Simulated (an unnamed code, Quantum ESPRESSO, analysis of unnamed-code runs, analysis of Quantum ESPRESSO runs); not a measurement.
## Reproducing a measured local vibrational mode: N-H pair in ZnO (Quantum ESPRESSO)

Subject: N-H pair in ZnO. Wanted: its local vibrational mode, in one set-up (PBE, SSSP 1.3 efficiency PBE, 32-site cell, PBE lattice, k: the single point 1/4 1/4 1/4, start relaxed with the unnamed code). The model is a cell of 32 host atoms with N put on another atom's site and H put in between. The frequencies come from force constants among the defect atom and its neighbours, with the masses of the isotopes named. Other potentials or another program check that the number doesn't hang on one set of files.

What was measured. N-H stretch, 1H: 3150.6 cm⁻¹, by FTIR absorption (quoted in “Hydrogen-related defects in hydrothermally grown ZnO studied by Fourier Transform Infrared Spectroscopy”, 2010, Halvard Haug, quoting earlier work (2007)). N-D stretch, 2H: 2339.7 cm⁻¹, by FTIR absorption (quoted in “Hydrogen-related defects in hydrothermally grown ZnO studied by Fourier Transform Infrared Spectroscopy”, 2010, Halvard Haug, quoting earlier work (2007)).

Program: Quantum ESPRESSO 7.5. Level of theory: Quantum ESPRESSO plane-wave DFT, PBE, SSSP 1.3 efficiency PBE potentials; relaxation of all atoms of a defect supercell. Results are calculated unless marked as measured.

### Step 1. Starting point

The cell holds 33 atoms: 16 Zn, 15 O, 1 N and 1 H. Its edges and angles: a = 6.565 Å, b = 6.565 Å, c = 10.579 Å, α = 90.0°, β = 90.0°, γ = 120.0°. It derives from ZnO (space group P6_3mc). Nearest the centre at fractional (0.753, 0.377, 0.424): N20 at 0.44 Å, H33 at 0.92 Å, Zn26 at 1.79 Å, Zn18 at 2.13 Å, Zn17 at 2.13 Å, Zn2 at 2.39 Å, O12 at 2.89 Å, O19 at 2.90 Å.

The host's primitive cell comes from a first run (Quantum ESPRESSO plane-wave DFT, PBE, SSSP 1.3 efficiency PBE potentials; relaxation of cell and atoms of a defect-free cell): vectors of 3.282, 3.282 and 5.290 Å. That is 12.34 Å³ an atom, 3.7 % over the diffraction cell's volume. The supercell is built on it.

The start below was first relaxed with the unnamed code (plane-wave PAW DFT, PBE; 56 s).

### Step 2. Relaxation, charge 0

Every later number rests on the structure around the defect, so the atoms are relaxed at the host's lattice first.

pw.in reads:

```
&CONTROL
  calculation = 'relax'
  prefix = 'pwscf'
  outdir = './tmp'
  pseudo_dir = './pseudo'
  tprnfor = .true.
  disk_io = 'low'
  nstep = 70
  forc_conv_thr = 0.00039
  etot_conv_thr = 0.0001
/
&SYSTEM
  ibrav = 0
  nat = 33
  ntyp = 4
  ecutwfc = 60
  ecutrho = 480
  nbnd = 212
  occupations = 'smearing'
  smearing = 'fd'
  degauss = 0.00073499
  nosym = .true.
/
&ELECTRONS
  conv_thr = 3d-08
  electron_maxstep = 100
  mixing_beta = 0.5
/
&IONS
  ion_dynamics = 'bfgs'
/
ATOMIC_SPECIES
Zn    65.3800 Zn_pbe_v1.uspp.F.UPF
O     15.9990 O.pbe-n-kjpaw_psl.0.1.UPF
N     14.0070 N.pbe-n-radius_5.UPF
H      1.0080 H.pbe-rrkjus_psl.1.0.0.UPF
CELL_PARAMETERS angstrom
   6.5647396443    0.0000000000    0.0000000000
  -3.2823698221    5.6852313552    0.0000000000
   0.0000000000    0.0000000000   10.5792497629
ATOMIC_POSITIONS crystal
Zn     0.1554657271    0.3417017467    0.2536552445
Zn     0.3546457112    0.1650426952    0.4954890043
O      0.3152888435    0.1704515887    0.1865562128
O      0.1741778900    0.3286331400    0.4435391089
Zn     0.1765900884    0.3410568208    0.7528136494
Zn     0.3304233731    0.1683444145    0.9963883866
O      0.3383630573    0.1715739825    0.6895239938
O      0.1672715290    0.3406028875    0.9427113452
Zn     0.1648165711    0.8418683455    0.2521958122
Zn     0.3432989365    0.6639494983    0.4995666743
O      0.3323030329    0.6750139090    0.1932015879
O      0.1764463011    0.8320128709    0.4405665696
Zn     0.1697142887    0.8385883862    0.7468810557
Zn     0.3356174720    0.6717473245    1.0029433887
O      0.3376417711    0.6703263872    0.6909481918
O      0.1698371543    0.8377270118    0.9384380276
Zn     0.6441032385    0.3620819700    0.2325953412
Zn     0.8523362131    0.1546096690    0.5198551091
O      0.8233512858    0.1839307722    0.1924547395
N      0.6819802908    0.3286150078    0.4377970832
Zn     0.6686384887    0.3396307180    0.7511493128
Zn     0.8344452905    0.1731391973    1.0008995552
O      0.8390861245    0.1691274371    0.7033189594
O      0.6664536309    0.3409553011    0.9426029460
Zn     0.6654609141    0.8519290643    0.2538925559
Zn     0.8434719314    0.6550113251    0.4961360492
O      0.8362172665    0.6913972289    0.1867301616
O      0.6787260923    0.8335081596    0.4437374014
Zn     0.6666697354    0.8315808702    0.7530933279
Zn     0.8390737019    0.6768442781    0.9965586760
O      0.8365555317    0.6703033760    0.6899519467
O      0.6669648905    0.8402836006    0.9429558318
H      0.7545913581    0.2637126773    0.3734791178
K_POINTS crystal
1
0.25 0.25 0.25 1.0
```

On the command line:

```
> OMP_NUM_THREADS=1 mpirun -n 4 pw.x -in pw.in > pw.out
```

Log:

```text
This program is part of the open-source Quantum ESPRESSO suite
     for quantum simulation of materials; please cite
         "P. Giannozzi et al., J. Phys.:Condens. Matter 21 395502 (2009);
         "P. Giannozzi et al., J. Phys.:Condens. Matter 29 465901 (2017);
         "P. Giannozzi et al., J. Chem. Phys. 152 154105 (2020);
          URL
     in publications or presentations arising from this work. More details at

     file O.pbe-n-kjpaw_psl.0.1.UPF: wavefunction(s)  2P renormalized

     Subspace diagonalization in iterative solution of the eigenvalue problem:
     one sub-group per band group will be used
     scalapack distributed-memory algorithm (size of sub-group:  2*  2 procs)

     --------------------
     sticks:   dense  smooth     PW     G-vecs:    dense   smooth      PW
     Min        1272     634    168               118258    41784    5776
     Max        1273     636    169               118265    41789    5785
     Sum        5089    2539    673               473047   167145   23115

     Using Slab Decomposition

     bravais-lattice index     =            0
     lattice parameter (alat)  =      12.4056  a.u.
     unit-cell volume          =    2664.5086 (a.u.)^3
     number of atoms/cell      =           33
     number of atomic types    =            4
     number of electrons       =       416.00
     number of Kohn-Sham states=          212
     kinetic-energy cutoff     =      60.0000  Ry
     charge density cutoff     =     480.0000  Ry
     scf convergence threshold =      3.0E-08
     mixing beta               =       0.5000
     number of iterations used =            8  plain     mixing
     energy convergence thresh.=      1.0E-04
     force convergence thresh. =      3.9E-04
     Exchange-correlation= PBE
                           (   1   4   3   4   0   0   0)
     nstep                     =           70

     celldm(1)=  12.405560  celldm(2)=   0.000000  celldm(3)=   0.000000
     celldm(4)=   0.000000  celldm(5)=   0.000000  celldm(6)=   0.000000

     crystal axes: (cart. coord. in units of alat)
               a(1) = (   1.000000   0.000000   0.000000 )
               a(2) = (  -0.500000   0.866025   0.000000 )
               a(3) = (   0.000000   0.000000   1.611526 )

     reciprocal axes: (cart. coord. in units 2 pi/alat)
               b(1) = (  1.000000  0.577350 -0.000000 )
               b(2) = (  0.000000  1.154701  0.000000 )
               b(3) = (  0.000000 -0.000000  0.620530 )

     PseudoPot. # 1 for Zn read from file:
     Zn_pbe_v1.uspp.F.UPF
     Pseudo is Ultrasoft, Zval = 20.0
     Generated by new atomic code, or converted to UPF format
     Using radial grid of  943 points,  6 beta functions with:
                l(1) =   0
                l(2) =   0
                l(3) =   1
                l(4) =   1
                l(5) =   2
                l(6) =   2
     Q(r) pseudized with  8 coefficients,  rinner =    1.100   1.100   1.100
                                                       1.100   1.100

     PseudoPot. # 2 for O  read from file:
     O.pbe-n-kjpaw_psl.0.1.UPF
     Pseudo is Projector augmented-wave + core cor, Zval =  6.0
     Generated using "atomic" code by A. Dal Corso  v.5.0.99 svn rev. 10869
     Shape of augmentation charge: BESSEL
     Using radial grid of 1095 points,  4 beta functions with:
                l(1) =   0
                l(2) =   0
                l(3) =   1
                l(4) =   1
     Q(r) pseudized with 0 coefficients

     PseudoPot. # 3 for N  read from file:
     N.pbe-n-radius_5.UPF
     Pseudo is Ultrasoft + core correction, Zval =  5.0
     Generated using "atomic" code by A. Dal Corso  v.5.1
     Using radial grid of 1085 points,  4 beta functions with:
                l(1) =   0
                l(2) =   0
                l(3) =   1
                l(4) =   1
     Q(r) pseudized with 0 coefficients

     PseudoPot. # 4 for H  read from file:
     H.pbe-rrkjus_psl.1.0.0.UPF
     Pseudo is Ultrasoft, Zval =  1.0
     Generated using "atomic" code by A. Dal Corso  v.5.1
     Using radial grid of  929 points,  2 beta functions with:
                l(1) =   0
                l(2) =   0
     Q(r) pseudized with 0 coefficients

     atomic species   valence    mass     pseudopotential
     Zn               20.00    65.38000     Zn( 1.00)
     O                 6.00    15.99900     O ( 1.00)
     N                 5.00    14.00700     N ( 1.00)
     H                 1.00     1.00800     H ( 1.00)

     No symmetry found

   Cartesian axes

     site n.     atom                  positions (alat units)
         1        Zn     tau(   1) = (  -0.0153851   0.2959224   0.4087721  )
         2        Zn     tau(   2) = (   0.2721244   0.1429312   0.7984935  )
         3        O      tau(   3) = (   0.2300630   0.1476154   0.3006402  )
         4        O      tau(   4) = (   0.0098613   0.2846047   0.7147749  )
         5        Zn     tau(   5) = (   0.0060617   0.2953639   1.2131789  )
         6        Zn     tau(   6) = (   0.2462512   0.1457905   1.6057060  )
         7        O      tau(   7) = (   0.2525761   0.1485874   1.1111860  )
         8        O      tau(   8) = (  -0.0030299   0.2949708   1.5192040  )
         9        Zn     tau(   9) = (  -0.2561176   0.7290794   0.4064202  )
        10        Zn     tau(  10) = (   0.0113242   0.5749971   0.8050648  )
        11        O      tau(  11) = (  -0.0052039   0.5845792   0.3113494  )
        12        O      tau(  12) = (  -0.2395601   0.7205443   0.7099846  )
        13        Zn     tau(  13) = (  -0.2495799   0.7262389   1.2036184  )
        14        Zn     tau(  14) = (  -0.0002562   0.5817503   1.6162695  )
        15        O      tau(  15) = (   0.0024786   0.5805197   1.1134811  )
        16        O      tau(  16) = (  -0.2490264   0.7254929   1.5123174  )
        17        Zn     tau(  17) = (   0.4630623   0.3135722   0.3748335  )
        18        Zn     tau(  18) = (   0.7750314   0.1338959   0.8377601  )
        19        O      tau(  19) = (   0.7313859   0.1592887   0.3101459  )
        20        N      tau(  20) = (   0.5176728   0.2845889   0.7055215  )
        21        Zn     tau(  21) = (   0.4988231   0.2941288   1.2104968  )
        22        Zn     tau(  22) = (   0.7478757   0.1499429   1.6129758  )
        23        O      tau(  23) = (   0.7545224   0.1464687   1.1334169  )
        24        O      tau(  24) = (   0.4959760   0.2952760   1.5190293  )
        25        Zn     tau(  25) = (   0.2394964   0.7377922   0.4091545  )
        26        Zn     tau(  26) = (   0.5159663   0.5672565   0.7995362  )
[...]
new trust radius        =       0.0007082968 bohr
     new conv_thr            =       0.0000000003 Ry

ATOMIC_POSITIONS (crystal)
[...]
NEW-OLD atomic charge density approx. for the potential

     Check: negative core charge=   -0.000001

     Self-consistent Calculation

[...]
Threshold (ethr) on eigenvalues was too large:
     Diagonalizing with lowered threshold

[...]
total energy              =   -8032.31376388 Ry
[...]
total energy              =   -8032.31376391 Ry
[...]
total energy              =   -8032.31376393 Ry
[...]
total energy              =   -8032.31376393 Ry
[...]
iteration #  5     ecut=    60.00 Ry     beta= 0.50
[...]
total energy              =   -8032.31376393 Ry
     estimated scf accuracy    <          3.2E-10 Ry

     iteration #  6     ecut=    60.00 Ry     beta= 0.50
     Davidson diagonalization with overlap
     ethr =  1.00E-13,  avg # of iterations =  4.0

     End of self-consistent calculation

          k = 0.2500 0.4330 0.1551 ( 20915 PWs)   bands (ev):

  -115.4502-115.2519-115.1614-115.1560-115.1195-115.1101-115.1095-115.1054
  -115.0960-115.0892-115.0845-115.0842-115.0514-115.0400-114.9689-114.9552
[...]
11.2845  12.1735  12.5652  12.6605

     the Fermi energy is     8.7508 ev

!    total energy              =   -8032.31376393 Ry
     estimated scf accuracy    <          3.6E-11 Ry
     smearing contrib. (-TS)   =       0.00000000 Ry
     internal energy E=F+TS    =   -8032.31376393 Ry

     The total energy is F=E-TS. E is the sum of the following terms:
     one-electron contribution =   -6518.50331667 Ry
     hartree contribution      =    3427.37342692 Ry
     xc contribution           =    -794.28600566 Ry
     ewald contribution        =   -4004.13796497 Ry
     one-center paw contrib.   =    -142.75990355 Ry

     convergence has been achieved in   6 iterations

     Forces acting on atoms (cartesian axes, Ry/au):

[...]
Total force =     0.001090     Total SCF correction =     0.000026
     Energy error            =      2.2E-06 Ry
     Gradient error          =      4.4E-04 Ry/Bohr

     number of scf cycles    =   3
     number of bfgs steps    =   2

     energy             old  =   -8032.3137617675 Ry
     energy             new  =   -8032.3137639285 Ry

     CASE: energy            _new < energy            _old

     new trust radius        =       0.0007791264 bohr
     new conv_thr            =       0.0000000003 Ry

ATOMIC_POSITIONS (crystal)
[...]
NEW-OLD atomic charge density approx. for the potential

     Check: negative core charge=   -0.000001

     Self-consistent Calculation

     iteration #  1     ecut=    60.00 Ry     beta= 0.50
     Davidson diagonalization with overlap
     ethr =  1.00E-06,  avg # of iterations =  2.0

     Threshold (ethr) on eigenvalues was too large:
     Diagonalizing with lowered threshold

     Davidson diagonalization with overlap
     ethr =  6.53E-11,  avg # of iterations =  5.0

     total energy              =   -8032.31376535 Ry
     estimated scf accuracy    <       0.00000025 Ry

     iteration #  2     ecut=    60.00 Ry     beta= 0.50
     Davidson diagonalization with overlap
     ethr =  6.12E-11,  avg # of iterations =  4.0

     total energy              =   -8032.31376538 Ry
     estimated scf accuracy    <       0.00000007 Ry

     iteration #  3     ecut=    60.00 Ry     beta= 0.50
     Davidson diagonalization with overlap
     ethr =  1.62E-11,  avg # of iterations =  5.0

     total energy              =   -8032.31376540 Ry
     estimated scf accuracy    <       0.00000002 Ry

     iteration #  4     ecut=    60.00 Ry     beta= 0.50
     Davidson diagonalization with overlap
     ethr =  4.37E-12,  avg # of iterations =  5.0

     total energy              =   -8032.31376540 Ry
     estimated scf accuracy    <          1.3E-09 Ry

     iteration #  5     ecut=    60.00 Ry     beta= 0.50
     Davidson diagonalization with overlap
     ethr =  3.04E-13,  avg # of iterations =  4.0

     total energy              =   -8032.31376540 Ry
     estimated scf accuracy    <          3.4E-10 Ry

     iteration #  6     ecut=    60.00 Ry     beta= 0.50
     Davidson diagonalization with overlap
     ethr =  1.00E-13,  avg # of iterations =  4.0

     End of self-consistent calculation

          k = 0.2500 0.4330 0.1551 ( 20915 PWs)   bands (ev):

  -115.4504-115.2523-115.1618-115.1562-115.1193-115.1102-115.1094-115.1052
  -115.0960-115.0890-115.0843-115.0842-115.0512-115.0399-114.9689-114.9556
[...]
3.9426   3.9785   3.9855   3.9923   4.0094   4.0346   4.0416   4.0546
     4.0597   4.0828   4.1057   4.1309   4.1644   4.1983   4.2284   4.2424
     4.4817   4.5928   4.6356   4.6833   4.7048   4.7631   4.8204   4.9399
     5.1122   5.1954   5.2915   5.4312   5.4664   5.5119   5.5484   5.5788
     5.9324   6.0082   6.1356   6.1560   6.2421   6.2790   6.3365   6.3737
     6.4150   6.4728   6.5524   6.5962   6.6901   6.7228   6.7908   6.8363
     6.9303   7.0328   7.0958   7.1476   7.1619   7.2315   7.3159   7.3740
     7.4514   7.4655   7.5194   7.5506   7.6355   7.7302   7.8331   8.1325
    11.2845  12.1735  12.5650  12.6606

     the Fermi energy is     8.7509 ev

!    total energy              =   -8032.31376540 Ry
     estimated scf accuracy    <          2.9E-11 Ry
     smearing contrib. (-TS)   =       0.00000000 Ry
     internal energy E=F+TS    =   -8032.31376540 Ry

     The total energy is F=E-TS. E is the sum of the following terms:
     one-electron contribution =   -6518.47263071 Ry
     hartree contribution      =    3427.35802147 Ry
     xc contribution           =    -794.28572247 Ry
     ewald contribution        =   -4004.15351059 Ry
     one-center paw contrib.   =    -142.75992309 Ry

     convergence has been achieved in   6 iterations

     Forces acting on atoms (cartesian axes, Ry/au):

[...]
atom   26 type  1   force =    -0.00001781   -0.00010989   -0.00002165
     atom   27 type  2   force =    -0.00004608    0.00007277   -0.00000263
     atom   28 type  2   force =     0.00005555    0.00000139   -0.00004378
     atom   29 type  1   force =    -0.00001237   -0.00002600   -0.00003215
     atom   30 type  1   force =    -0.00000316    0.00002975    0.00001461
     atom   31 type  2   force =    -0.00003183    0.00001483   -0.00009690
     atom   32 type  2   force =    -0.00000872   -0.00001116   -0.00005459
     atom   33 type  4   force =     0.00030012   -0.00020526   -0.00027430

     Total force =     0.000757     Total SCF correction =     0.000023
     Energy error            =      1.5E-06 Ry
     Gradient error          =      3.0E-04 Ry/Bohr

     bfgs converged in   4 scf cycles and   3 bfgs steps
     (criteria: energy <  1.0E-04 Ry, force <  3.9E-04 Ry/Bohr)

     End of BFGS Geometry Optimization

     Final energy             =   -8032.3137654004 Ry

     File ./tmp/pwscf.bfgs deleted, as requested
Begin final coordinates

ATOMIC_POSITIONS (crystal)
[...]
Zn               0.8433540814        0.6549049169        0.4961494692
O                0.8363078941        0.6915064802        0.1867195422
O                0.6787502756        0.8335220892        0.4436977423
Zn               0.6666538630        0.8315442739        0.7530886117
Zn               0.8390776584        0.6768744231        0.9965644546
O                0.8365636167        0.6703039252        0.6899306651
O                0.6669773560        0.8403066981        0.9429294427
H                0.7545872235        0.2636905929        0.3734802995
End final coordinates

=------------------------------------------------------------------------------=
   JOB DONE.
=------------------------------------------------------------------------------=
```

Hardly anything moved in the relaxation; the energy changed by under 0.2 meV an atom.

Neighbours of the ideal centre at the end:

```csv
atom,distance (Å)
N20,0.440
H33,0.916
Zn26,1.787
Zn18,2.128
Zn17,2.132
Zn2,2.391
O12,2.894
O19,2.894
O4,2.941
```

Neighbours of the added atoms: H33: N20 1.04, Zn17 1.91, Zn18 1.94 Å.

[end of part 1 of 2]

[Logs are printed without paths, hosts, clocks, repeated set-up lines and the standing remarks that a program may print on its own settings, such as how far it seeks lower states.]

[Hosts, paths, dates, database ids (printed as entryN), source tags and the programs' standing remarks are cut or masked in the printed files.]

[For some hosts the program warned that the k-mesh of the response run may be too coarse for force constants and the static dielectric constant; such warnings are not shown here.]
